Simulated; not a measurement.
input.yaml

```yaml
crystal:
  lattice:
    - [2.5978909139, 0.0, 0.0]
    - [-1.2989454569, 2.2498395277, 0.0]
    - [0.0, 0.0, 8.3867378028]
  atoms:
    - { symbol: Mn, position: [1.0, 1.0, 0.0] }
    - { symbol: Mn, position: [1.0, 1.0, 0.5] }
    - { symbol: Mn, position: [0.3333333333, 0.6666666667, 0.25] }
    - { symbol: Mn, position: [0.6666666667, 0.3333333333, 0.75] }
hamiltonian:
  xc: rpbe
  pseudopotentials:
    kind: paw
    paw:
      Mn: "pseudopotentials/Mn.paw"
basis:
  ecutwfc: 420
  fft_grid_basis: typed
kpoints:
  mp_grid: { grid: [16, 16, 5], shift: [0, 0, 0] }
magnetization:
  spin_polarized: false
scf:
  occupations: { method: fermi_dirac, width: 0.1 }
  lower_state_search: "off"
output:
  stress: true
```

Terminal output

```
Engine: dft, aarch64-unknown-linux-gnu
Pseudopotentials: kind: paw
Pseudopotential: Mn, paw, valence charge 15, recommended cutoff 420 eV (normal) 
Functional definition: RPBE
  parameter kappa = 0.804
  parameter beta = 0.06672455060314922
  exchange = rpbe_x(kappa = kappa, mu = beta*pi^2/3)
  correlation = pbe_c(beta = beta)
Crystal: 4 atoms, lattice volume = 49.019 Å³
Basis set: ecut = 420 eV, 959 PW (Γ)
Bands: 36, of which v1, the nominal top of the filled ones, is band 30 counted from 1 (29 counted from 0)
Symmetry: 24 space group operations
Space group: P63/mmc (ITA 194), of the structure as read, at distance tolerance 3.7e-5 Å
k-points: 90 of 1280
Non-local potential: Mn, projectors of the file, l = 0: 3, l = 1: 2, l = 2: 3, l = 3: 1
PAW form: soft (Blöchl's): semilocal exchange-correlation on the pseudo side does not see the compensation charge
PAW frozen core: Mn, regenerated for the run's functional, and the local potential with it (the file was generated under x = pbe(κ = 0.804, μ = 0.2195149727645171), c = pbe(β = 0.06672455060314922))
PAW one-centre angular grid: Mn, 590 points (default); XC on 64 Gauss nodes
Initial density: superposition of atomic densities (neutral atoms: chi_scale 0, normalization atom), corrected by the library's trained network
Initial wavefunctions: pseudopotential atomic-orbital guess
Functional: x = rpbe, c = pbe(β = 0.06672455060314922)
SCF iter   1: F=—  HF=-15613.180390 eV  |F-HF|=—  |Δ(HF+E_count)|=         —  Δρ=1.25e-2  dr2=5.23e-2  ethr=1.77e-3  ⟨swp⟩=5.0  Hψ=20634  notcnv=0
automatic band count: the SCF goes on with 42 bands, as 36 were too few: the levels above may hold too much charge
SCF iter   2: F=—  HF=-15613.177487 eV  |F-HF|=—  |Δ(HF+E_count)|=   2.90e-3  Δρ=5.30e-3  dr2=9.07e-3  ethr=8.72e-5  ⟨swp⟩=2.0  Hψ=4897  notcnv=0  defer=24
SCF iter   3: F=—  HF=-15613.177237 eV  |F-HF|=—  |Δ(HF+E_count)|=   2.50e-4  Δρ=1.06e-3  dr2=3.30e-4  ethr=1.51e-5  ⟨swp⟩=1.0  Hψ=3742  notcnv=0  defer=24
SCF iter   4: F=—  HF=-15613.177236 eV  |F-HF|=—  |Δ(HF+E_count)|=   1.26e-7  Δρ=2.75e-4  dr2=3.83e-5  ethr=5.49e-7  ⟨swp⟩=2.3  Hψ=5920  notcnv=0  defer=24
SCF iter   5: F=—  HF=-15613.177230 eV  |F-HF|=—  |Δ(HF+E_count)|=   6.26e-6  Δρ=4.36e-5  dr2=1.25e-6  ethr=6.38e-8  ⟨swp⟩=1.1  Hψ=3750  notcnv=0  defer=24
SCF iter   6: F=—  HF=-15613.177230 eV  |F-HF|=—  |Δ(HF+E_count)|=   2.05e-7  Δρ=2.38e-5  dr2=1.71e-7  ethr=1.67e-10  ⟨swp⟩=4.9  Hψ=14174  notcnv=0
SCF iter   7: F=-15613.177230 eV  HF=-15613.177230 eV  |F-HF|=1.91e-8  |Δ(HF+E_count)|=   2.55e-8  Δρ=7.97e-6  dr2=2.13e-8  ethr=1.67e-10  ⟨swp⟩=4.0  Hψ=12533  notcnv=0
SCF 1 converged in 7 iterations: F = -15613.177230 eV  dr2 = 2.13e-8
SCF converged after 7 iterations
Free energy (F): -15613.177230 eV
Harris-Foulkes:  -15613.177230 eV  (|F-HF|=1.91e-8)
Internal energy: -15612.963377 eV  (E = F + TS)
E sigma→0 (E₀):  -15613.070304 eV
Entropy (-TS):   -0.213853 eV (-53.463 meV/atom)
Fermi energy:    17.436499 eV
--- Per-component energies (eV) ---
  E_band       = -792.684268
  E_kinetic    = 1218.279406
  E_local      = -6793.603091  (includes V_loc(G=0)·N_el)
  E_nonlocal   = 945.170333
  E_hartree    = 2797.597304
  E_xc         = -457.308165
  E_vxc        = -584.820248  (∫ρ·V_xc dr)
  E_paw        = -5205.486949  (= ΣΔE_a)
  E_vpaw       = -1172.909207  (= ΣTr[D̂ρ^β])
  E_aug_tail   = -0.000037  (compensation charges beyond the density's cutoff)
  E_ewald      = -8117.413426
  E_core_change = -0.198751  (= ΣΔE_core)
  E_smearing   = -0.213853  (= −TS)
  E_closure    = -0.000000  (closes the sum)
  Σ components = -15613.177230   (vs F -15613.177230, Δ=0.00e0)
--- Stress (GPa, compression-positive) ---
      -23.030440       0.000000      -0.000000
        0.000000     -23.030440      -0.000000
       -0.000000      -0.000000     -23.145291
  P = ⅓ Tr σ = -23.0687 GPa (-230.687 kbar)
```

Time and hardware: the RPBE equation of state behind this (4 atoms in its input) took 4.9 s on 2 threads of Arm Neoverse V1. The host was shared with other jobs. The program was a development build.
